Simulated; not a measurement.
Ca3Sn3N2: a bulk modulus from differences

The cell was found from a proposed guess, not taken from experiment.

Level of theory: DFT PBE, scalar-relativistic, plane waves, PAW. Cutoff 420 eV, Γ-centred 12×12×2 mesh (8-atom cell), Gaussian smearing of 0.10 eV, no spin polarisation.

```xyz
8
Lattice="3.6099 0.0000 0.0000 -1.8050 3.1263 0.0000 0.0000 0.0000 16.0190" Properties=species:S:1:pos:R:3 pbc="T T T"
Ca    0.0000    0.0000    0.0000
Ca    1.8050    1.0421    2.6106
Ca    0.0000    2.0842   13.4084
Sn    0.0000    2.0842    5.6029
Sn    0.0000    0.0000    8.0095
Sn    1.8050    1.0421   10.4161
N     1.8050    1.0421   14.4577
N     0.0000    2.0842    1.5613
```

The cell was set to several volumes, with shape and atoms relaxed at each where symmetry leaves them free. Pressure is positive in compression, and energies count from the lowest row. No row has a gap on its mesh.

| row | V (Å³/atom) | P (GPa) | ΔE (meV/atom) |
| --- | --- | --- | --- |
| 1 | 19.886 | 7.69 | 57.5 |
| 2 | 20.564 | 5.22 | 30.3 |
| 3 | 21.242 | ? | ? |
| 4 | 21.920 | 1.45 | 3.1 |
| 5 | 22.598 | 0.02 | 0.0 |
| 6 | 23.276 | -1.13 | 2.3 |
| 7 | 23.954 | -1.97 | 8.8 |
| 8 | 24.858 | -2.76 | 22.2 |

Question: Find B = −V·ΔP/ΔV from rows 4 and 6 and from rows 1 and 2, and from the two its slope B′ and its value B0 at zero pressure.

Answer: Rows 4 and 6 give −(21.920 + 23.276)/2 × (-1.13 − (1.45))/(23.276 − 21.920) = 43.0 GPa at a mean pressure of 0.16 GPa. Rows 1 and 2 give −(19.886 + 20.564)/2 × (5.22 − (7.69))/(20.564 − 19.886) = 73.7 GPa at a mean pressure of 6.46 GPa. So B′ = (73.7 − 43.0)/(6.46 − (0.16)) = 4.87 and B0 = 43.0 − 4.87 × (0.16) = 42.2 GPa. A third-order Birch–Murnaghan fit to all the energies gives B0 = 40.7 GPa and B′ = 6.1.

Question: Estimate the pressure and energy of row 3.

Answer: From row 5, V0 = 22.598 × (1 + (0.02)/42.2) = 22.609 Å³/atom. Murnaghan's form P = (B0/B′)·[(V0/V)^B′ − 1] gives (42.2/4.87) × [(22.609/21.242)^4.87 − 1] = 3.08 GPa; the computed pressure is 3.16 GPa, so the estimate is off by -0.08 GPa. The work of compression from row 4, with the mean of the two pressures, gives ΔE = 3.1 + (3.08 + 1.45)/2 × (21.920 − 21.242)/160.2 × 1000 = 12.7 meV/atom (1 eV/Å³ = 160.2 GPa); the computed value is 12.7 meV/atom.

All volumes keep the k mesh of the relaxed cell. A later test with randomly moved atoms came back to the same energy, though modes that don't fit the test's cell weren't probed.

Wall time of the runs with 8 atoms in the input, where recorded: PBE cell relaxation (2 runs), 11 to 55 s each; PBE fixed-volume relaxation (7 runs), 48 to 90 s each. They ran on one thread of Intel Xeon 6975P-C (Granite Rapids). Launch command: `dft run input.yaml --threads 1 --pin off --max-ram 2560MiB --backend cpu --events-out ev --progress --plain --runs-dir out`. Each time covers all that its run computed. The hosts were shared, so the times are rough. The program was a development build.
